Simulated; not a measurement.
## Structure relaxation of Sb2Rh

The calculation used DFT PBE, scalar-relativistic, plane waves, PAW. Cutoff 420 eV, Γ-centred k mesh, Gaussian smearing, no spin polarisation in the final step.

The start puts Sb2Rh on the MoSi2 (C11b) structure type (I4/mmm, No. 139), with Rh in place of Mo, Sb in place of Si, at a guessed volume.

```
CELL_PARAMETERS angstrom
-1.86484 1.86484 4.57469
1.86484 -1.86484 4.57469
1.86484 1.86484 -4.57469
ATOMIC_POSITIONS crystal
Sb 0.66500 0.66500 0.00000
Sb 0.33500 0.33500 0.00000
Rh 0.00000 0.00000 0.00000
```

Cell and atoms relax at zero pressure; the relaxation can't lower the symmetry of the start. After a coarse first stage the cell is made exact in the group found at 0.06 Å.

Energies over the elements count from the elements' standard structures at the same level, with no empirical corrections.

(1) Which crystal results?

(2) What are its volume, energy, density and gap?

Results:

(1) It keeps I4/mmm (No. 139), but not the shape of the type it started on. Conventional cell: a = 3.253 Å, c = 12.785 Å. Sb has 4 Rh at 2.83 Å and 5 Sb at 3.25–3.29 Å; Rh has 8 Sb at 2.83 Å and 4 Rh at 3.25 Å.

Space group I4/mmm (No. 139). a = 3.253 Å, b = 3.253 Å, c = 12.785 Å, α = 90.00°, β = 90.00°, γ = 90.00°
```
atom site symmetry x y z
  Sb    4e       4mm  0.5000  0.5000  0.1287
  Rh    2a     4/mmm  0.0000  0.0000  0.0000
```

(2) The volume per atom is 22.54 Å³, the density is 8.51 g/cm³ and the energy over the elements is -0.22 eV/atom. The gap on the 20×20×20 mesh is 0 eV (a metal).

The final run used a 20×20×20 mesh on its 3-atom cell and 0.10 eV smearing. The k mesh leaves about 4 meV/atom of noise in metals. Spin–orbit coupling is left out. Symmetry constrained the relaxation, so the result can be a saddle point. The steps took roughly 3 core-minutes in all.